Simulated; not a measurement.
A free-standing honeycomb monolayer of SiC, relaxed with r2SCAN: 6 runs, each a calculation of independent-particle optics. In-plane lattice: a = 3.078 Å, b = 3.078 Å, γ = 120.0°; thickness between the outer nuclei 0.00 Å. Si is surrounded by 3 C at 1.78 Å; C is surrounded by 3 Si at 1.78 Å. Values at 0 K without nuclear motion; spin polarisation is off, and the phase may be a hypothetical one.

```
Si C
1.0
     3.07845    0.00000    0.00000
    -1.53922    2.66601    0.00000
     0.00000    0.00000   24.60000
Si C
1 1
Direct
  0.33333 0.66667 0.33333
  0.66667 0.33333 0.33333
```
Periodic in the plane only; c spans the vacuum.

On meshes this coarse, single peaks can be features of the mesh. No local fields, no excitons; the zone sum runs over the cells of the mesh, and ε∞ includes the bands left out of the spectrum. Up to four peaks are listed, those above 15 % of the tallest and inside the complete range; the four can differ from row to row. Rows marked drawn have settings drawn at random (some not listed).

```csv
functional,k mesh,broadening (eV),scissors (eV),range (eV),settings,direct gap on the mesh before scissors (eV),ε∞ xx,ε∞ yy,ε∞ zz,complete up to (eV),tallest peaks of mean ε₂ (eV)
r2SCAN,9×9×1,0.1,0.00,0–15,chosen,2.92,2.00,2.00,1.36,15.0,3.60 7.45 8.70 9.30
PBE,9×9×1,0.1,0.85 (to HSE06),0–15,chosen,2.62,1.94,1.94,1.35,15.0,4.15 7.70 8.95 9.60
LDA,6×6×1,0.15,1.50,0–30,drawn,2.56,1.87,1.87,1.33,30.0,4.70 8.35 9.60 10.20
PBE,6×6×1,0.03,0.30,2–10,drawn,2.62,2.05,2.05,1.37,10.0,3.60 7.20 8.40 9.00
```

Task: Estimate from these rows what the further settings give.
```csv
functional,k mesh,broadening (eV),scissors (eV),range (eV),settings
PBE,9×9×1,0.1,0.00,0–15,chosen
PBE,6×6×1,0.25,0.00,0–10,drawn
```

Result:

| functional | k mesh | broadening (eV) | scissors (eV) | range (eV) | settings | direct gap on the mesh before scissors (eV) | ε∞ xx | ε∞ yy | ε∞ zz | complete up to (eV) | tallest peaks of mean ε₂ (eV) |
| --- | --- | --- | --- | --- | --- | --- | --- | --- | --- | --- | --- |
| PBE | 9×9×1 | 0.1 | 0.00 | 0–15 | chosen | 2.62 | 2.12 | 2.12 | 1.38 | 15.0 | 3.30 6.85 8.10 8.75 |
| PBE | 6×6×1 | 0.25 | 0.00 | 0–10 | drawn | 2.62 | 2.13 | 2.13 | 1.38 | 10.0 | 3.30 6.90 8.10 8.80 |

A sheet's ε refers to the whole height of the cell: ε − 1 falls as one over that height, zz lacks the depolarisation, and means are over the plane.

Time and hardware: 6 timed runs behind this (inputs of 2 atoms) took 4.3 to 18 s of wall time each (median 9.2 s), on 2 threads of AMD EPYC 7R13 (Zen 3). Launch command: `dft run input.yaml --threads 2 --pin off --max-ram 18432MiB --backend cpu --events-out ev --progress --plain --runs-dir out`. The hosts were shared, so the times are rough. The program was a development build.
